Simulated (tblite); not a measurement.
# How the settings of tblite move a run on SrCaTe2

Simulated with tblite 0.8.0. This is a test of settings. The cell was built from a prototype and was relaxed with r2SCAN in plane waves (unnamed code). It may be hypothetical. All runs are without spin polarisation.

The symmetry is R-3m (No. 166, trigonal); a = 4.626 Å, c = 22.677 Å in the conventional setting, 35.02 Å³ an atom. Ca has 6 Te at 3.22 Å; Sr has 6 Te at 3.33 Å; Te has 3 Ca at 3.22 Å and 3 Sr at 3.33 Å.

The base run uses GFN1-xTB on a cluster of 108 atoms.

```python
import json
from ase import Atoms
from ase.build import make_supercell
from ase.units import Bohr, GPa, Hartree
from tblite.interface import Calculator

atoms = Atoms(['Ca', 'Sr', 'Te', 'Te'],
              cell=[[2.31296118, 1.33538876, 7.55897758], [-2.31296118, 1.33538876, 7.55897758], [0.0, -2.67077752, 7.55897758]],
              scaled_positions=[[1.0, 0.0, 0.0], [0.5, 0.5, 0.5], [0.254254127, 0.254254127, 0.254254127], [0.745745873, 0.745745873, 0.745745873]],
              pbc=True)
cluster = make_supercell(atoms, [[3, -3, 0], [0, 3, -3], [1, 1, 1]])
calc = Calculator('GFN1-xTB', cluster.numbers, cluster.positions / Bohr, lattice=cluster.cell[:] / Bohr, periodic=cluster.pbc)
calc.set('temperature', 0.02 / Hartree)
calc.set('max-iter', 150)
res = calc.singlepoint()
levels = res.get('orbital-energies') * Hartree
nv = round(res.get('orbital-occupations').sum() / 2)
cells = len(cluster) // len(atoms)
out = {'energy_per_cell': res.get('energy') * Hartree / cells, 'homo': levels[nv - 1], 'lumo': levels[nv],
       'stress': (-res.get('virial') * Hartree / cluster.get_volume() / GPa).tolist(), 'charges': res.get('charges')[:len(atoms)].tolist(), 'electrons': 2 * nv / cells}
json.dump(out, open('results.json', 'w'))
for key, value in out.items():
    print(key, value)
```

Command: `python run.py`. It took 17 s on 1 thread of Arm Neoverse V2, with other jobs on the host, peak memory 0.22 GiB.

It converged with a gap of 4.21 eV and a pressure of -12.79 GPa (positive in compression). xTB was fitted to molecules, so gaps, charges and pressures of solids can be far off.

Each further run moved one setting: temperature (electronic temperature in eV); accuracy (scale of the thresholds); mixer-damping (damping of the charge mixer); cluster (size of the cluster in conventional cells). Changes are from the base run, which isn't itself converged in every setting; energies of another Hamiltonian, functional, basis or charge aren't compared, and those at a high electronic temperature are mostly its entropy term.

```json
{"setting": "temperature = 0.1", "how it ended": "converged", "gap change (eV)": "0.00", "energy change (meV/atom)": "0.0", "pressure change (GPa)": "0.00", "time (s)": "16"}
{"setting": "accuracy = 10.0", "how it ended": "converged", "gap change (eV)": "0.00", "energy change (meV/atom)": "0.0", "pressure change (GPa)": "0.00", "time (s)": "16"}
{"setting": "mixer-damping = 0.1", "how it ended": "converged", "gap change (eV)": "0.00", "energy change (meV/atom)": "0.0", "pressure change (GPa)": "0.00", "time (s)": "21"}
{"setting": "temperature = 2.0 (poor on purpose)", "how it ended": "converged", "gap change (eV)": "0.38", "energy change (meV/atom)": "-1794.1", "pressure change (GPa)": "8.81", "time (s)": "19"}
{"setting": "cluster = 1x1x1 (poor on purpose)", "how it ended": "converged", "gap change (eV)": "-0.98", "energy change (meV/atom)": "1115.7", "pressure change (GPa)": "4.24", "time (s)": "1.1"}
```

temperature = 0.1 changes nothing that matters here. accuracy = 10.0 changes nothing that matters here. mixer-damping = 0.1 changes nothing that matters here.

No spin-orbit coupling is included; it can move band edges with weight on the heavy atoms by tenths of an eV.
